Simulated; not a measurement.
A crystal relaxed with r2SCAN in a PAW code has space group P-3m1 (No. 164) and a = 3.440 Å, c = 5.978 Å.

```
atom  site       x       y       z
  Xx    1a  0.0000  0.0000  0.0000
  Zn    2d  0.3333  0.6667  0.6383
   N    2d  0.3333  0.6667  0.2613
```

r2SCAN gives a direct gap of 1.13 eV at Γ. HSE06 gives a direct gap of 1.89 eV at Γ. Meshes: r2SCAN 12×12×4, HSE06 6×6×4.

Q: Which element is Xx?
A. Ca
B. Sr
C. Ba
D. Mg

A: A. Xx is Ca: CaZn2N2, CaAl2Si2 type. Ca has 6 N at 2.53 Å; Zn has 4 N at 2.07–2.25 Å; N has 4 Zn at 2.07–2.25 Å and 3 Ca at 2.53 Å.

All values are calculated for a non-magnetic cell, which may be hypothetical.

The meshes of the hybrids are coarse, so their gaps aren't converged to the digits shown.

Timing: 7 timed runs behind this (inputs of 5 atoms) needed 2.5 to 62 s of wall time each (median 23 s), on 4 threads of Intel Xeon Platinum 8375C (Ice Lake). The hosts were shared, so the times are rough. The program was a development build.
